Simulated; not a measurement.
All numbers below come from DFT PBE, scalar-relativistic, plane waves, PAW. Settings: cutoff 420 eV, Γ-centred meshes spaced at most about 0.3 Å⁻¹, and about 0.25 Å⁻¹ or finer for metals (2π included), Gaussian smearing. No spin polarisation.

Temperature and zero-point effects are left out.

Task: Which of these relaxed structures of YRu2Rh4 is the lowest in energy?
A.

```
Y Ru Rh
1.0
    -3.31230    3.31230    2.54735
     3.31230   -3.31230    2.54735
     3.31230    3.31230   -2.54735
Y Ru Rh
1 2 4
Cartesian
  0.0000 0.0000 0.0000
  0.0000 3.3123 1.2737
  3.3123 0.0000 1.2737
  1.9945 1.9945 0.0000
  1.3178 1.3178 2.5473
  1.3178 -1.3178 2.5473
  -1.3178 1.3178 2.5473
```

B.

```
Y Ru Rh
1.0
     2.79385    0.00000    0.00000
    -1.39693    2.41955    0.00000
     0.00000    0.00000   15.82827
Y Ru Rh
1 2 4
Direct
  0.00000 0.00000 0.50000
  0.00000 0.00000 0.20408
  0.00000 0.00000 0.79592
  0.66667 0.33333 0.33831
  0.33333 0.66667 0.66169
  0.33333 0.66667 0.92798
  0.66667 0.33333 0.07202
```

C.

```
Y Ru Rh
1.0
     4.19039   -4.90165    0.00000
     4.19039    4.90165    0.00000
     0.00000    0.00000    2.79897
Y Ru Rh
1 2 4
Direct
  0.00000 0.00000 0.00000
  0.50000 0.00000 0.50000
  0.00000 0.50000 0.50000
  0.67996 0.32004 0.00000
  0.31675 0.31675 0.50000
  0.68325 0.68325 0.50000
  0.32004 0.67996 0.00000
```

Result: A. The next of these, C, lies 0.33 eV/atom higher. Forms: A I4/mmm; C Cmmm; B P-3m1. Counting all near atoms (those within 1.25 times the shortest distance at each site; a plus sign parts nearer from farther groups; a slash parts the counts of unlike sites): A has Y 4+8, Ru 10, Rh 9+2; C has Y 8, Ru 8, Rh 10+1/11; B has Y 12, Ru 12, Rh 12. All come from invented guesses.

The k mesh leaves some 4 meV/atom of noise in the energy of each metallic cell. Cells relaxed within their symmetry can be saddle points. Some candidate types were left out of the draw beforehand, so a known form may be missing.
